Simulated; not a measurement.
Computed with an electronic-structure code, DFT PBE, scalar-relativistic, plane waves, PAW. Settings: cutoff 420 eV, Γ-centred meshes spaced at most about 0.3 Å⁻¹, and about 0.25 Å⁻¹ or finer for metals (2π included), Gaussian smearing. No spin polarisation.

Temperature and zero-point effects are left out.

Two relaxed structures of ZrNb2N3:

A.

```xyz
6
Lattice="1.5320 0.8845 8.2374 -1.5320 0.8845 8.2374 0.0000 -1.7690 8.2374" Properties=species:S:1:pos:R:3 pbc="T T T"
Zr    0.0000    0.0000    0.0000
Nb    0.0000    0.0000   19.2038
Nb    0.0000    0.0000    5.5085
N     0.0000    0.0000   12.3562
N     0.0000    0.0000   15.0489
N     0.0000    0.0000    9.6634
```

B.

```xyz
6
Lattice="-1.5764 2.2327 4.7966 1.5764 -2.2327 4.7966 1.5764 2.2327 -4.7966" Properties=species:S:1:pos:R:3 pbc="T T T"
Zr    0.0000    0.0000    0.0000
Nb    0.0000    0.0000    6.4802
Nb    0.0000    0.0000    3.1130
N     0.0000    2.2327    3.2242
N     0.0000    2.2327    0.0000
N     1.5764    0.0000    1.5724
```

**Question.** Which form is favoured at zero pressure, and by what margin per atom?

**Answer.** A is lower, by 39 meV/atom. A has space group R-3m (No. 166), 11.2 Å³/atom and no gap on its mesh; B has Zr and Nb ordered on rock salt sites, space group Immm (No. 71), 11.3 Å³/atom and no gap. Counting N atoms around Nb and Zr (those within 1.25 times the shortest such distance or 1.15 times the sum of covalent radii, 1.27 where that leaves under three), A and B both have Zr 6, Nb 6. Both come from invented guesses.

Cells relaxed within their symmetry can be saddle points.
